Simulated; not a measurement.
The calculation used DFT PBE, scalar-relativistic, plane waves, PAW. All cells share a 420 eV cutoff and Γ-centred k meshes spaced about 0.3 Å⁻¹ or finer (0.25 for metals, 2π included). These runs have no spin polarisation.

A search over trial structures of Ni₂TeO₂ gave this relaxed cell.

```yaml
crystal:
  lattice:
    - [-1.74277, 1.78670, 5.55187]
    - [1.74277, -1.78670, 5.55187]
    - [1.74277, 1.78670, -5.55187]
  atoms:
    - { symbol: Ni, position: [0.82720, 0.32720, 0.50000] }
    - { symbol: Ni, position: [0.17280, 0.67280, 0.50000] }
    - { symbol: Te, position: [0.00000, 0.00000, 0.00000] }
    - { symbol: O, position: [0.28932, 0.28932, 0.00000] }
    - { symbol: O, position: [0.71068, 0.71068, 0.00000] }
```

Question: Is it a true minimum?

Answer: As far as tested, yes. The phonons at Γ show no imaginary mode. (Phonon run: 12×12×12 k mesh, Gaussian smearing of 0.10 eV.) After random moves of the atoms it relaxes back. Other q points weren't tested. The optical modes at Γ run from 66 to 729 cm⁻¹. Around Ni lie 2 O at 1.84 Å, 2 O at 2.17 Å and 2 Te at 2.59 Å; around Te lie 4 Ni at 2.59 Å; O is surrounded by 2 Ni at 1.84 Å and 2 Ni at 2.17 Å.

Spin–orbit coupling, which can matter for Te, is left out. Spin polarisation was left out, though Ni can carry moments; a magnetic state may lie lower. No Hubbard U is applied to the 3d shell of Ni. Phonons of metals hang on the k mesh and the smearing.

Wall times, where recorded: PBE cell relaxation (5 atoms), 1.8 min on one thread; PBE phonon run, 5.5 min on 3 threads. They ran on Intel Xeon 6975P-C (Granite Rapids). Launch command of the longer: `dft run input.yaml --threads 3 --pin off --max-ram 7680MiB --backend cpu --events-out ev --progress --plain --runs-dir out`. Each time covers all that its run computed. The hosts were shared with other jobs. The program was a development build.
